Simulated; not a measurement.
# Zn started midway between two neighbours in zincblende AlN, 65 atoms, charge +2

All numbers come from an electronic-structure code (PAW, plane waves, no spin–orbit coupling) at the single k point (¼, ¼, ¼) without its symmetry partners. The atoms were relaxed with PBEsol in a fixed cell; other functionals are single points on those atoms unless said otherwise. The valence top and gap of the host come from its small cell on a dense mesh, with the band extrema sought between the mesh points, lined up by the mean potential, PBEsol gap 3.19 eV, HSE06 gap 4.55 eV, r²SCAN gap 3.94 eV. The charge correction uses an assumed dielectric constant of 8.5.

Cell: a = 8.755 Å, b = 8.755 Å, c = 8.755 Å, α = 90.00°, β = 90.00°, γ = 90.00°.

Nearest atoms after relaxation, from the placed atom (for vacancies from the middle of the vacant sites): N at 1.79 Å, N at 2.15 Å, N at 2.15 Å, Al at 2.15 Å, N at 2.17 Å, Al at 2.77 Å, Al at 2.79 Å, Al at 2.79 Å.

Chemical potentials μ are those of reference phases of the elements at zero temperature by the same functional (the usual solids, diamond for C, grey Sn, and the molecules H2, N2, O2, F2, Cl2, Br2 and S8).

```csv
functional,E(defect) − E(host) − Σ nμ + q·E_VBM (eV),monopole (eV),alignment (eV),formation energy at E_F = VBM (eV),moment (μB),"wall time, shared host"
PBEsol,1.74,1.10,0.10,2.94,0 (no spin),7 s on NVIDIA GB300 (relaxation)
```

Question: Estimate the formation energy and moment that HSE06 gives on these atoms.

Answer: 1.74 eV at E_F = VBM (0.53 eV before the monopole term 1.10 eV and the alignment 0.11 eV), moment 0 (no spin). r²SCAN gives 3.03 eV.

Question: How does the monopole term follow by hand for this cubic cell?

Answer: q²·α·e²/(4πε₀)/(2εL) with the Madelung constant α = 2.837 and e²/4πε₀ = 14.40 eV·Å: 4 × 2.837 × 14.40 / (2 × 8.5 × 8.755) = 1.10 eV.

HSE06 one-electron levels near the gap (the ten most localised at most), from the host's valence top, not corrected for the charge's images:

```
level (eV)  spin  filling  atoms sharing it  element of the atom with most weight
     -0.29  both     2.00              33.4                                spread
     -0.29  both     2.00              33.5                                spread
     -0.18  both     2.00              33.9                                spread
     -0.18  both     2.00              34.0                                spread
      0.01  both     2.00              35.1                                spread
      0.05  both     2.00              31.3                                spread
      0.05  both     2.00              31.8                                spread
      0.06  both     2.00              12.3                                     N
      0.17  both     2.00              37.4                                spread
      0.18  both     2.00              37.4                                spread
```

r²SCAN one-electron levels near the gap (the ten most localised at most), from the host's valence top, not corrected for the charge's images:

| level (eV) | spin | filling | atoms sharing it | element of the atom with most weight |
| --- | --- | --- | --- | --- |
| -0.25 | both | 2.00 | 31.8 | spread |
| -0.25 | both | 2.00 | 31.9 | spread |
| -0.15 | both | 2.00 | 32.6 | spread |
| -0.15 | both | 2.00 | 32.9 | spread |
| 0.03 | both | 2.00 | 34.9 | spread |
| 0.07 | both | 2.00 | 25.4 | spread |
| 0.08 | both | 2.00 | 15.4 | N |
| 0.08 | both | 2.00 | 30.4 | spread |
| 0.20 | both | 2.00 | 37.1 | spread |
| 0.20 | both | 2.00 | 37.1 | spread |

All elements are taken at their own reference at once; growth conditions shift these energies, within the limits that competing phases set.

One k point and a cell of this size can leave errors of several tenths of an eV in such numbers.
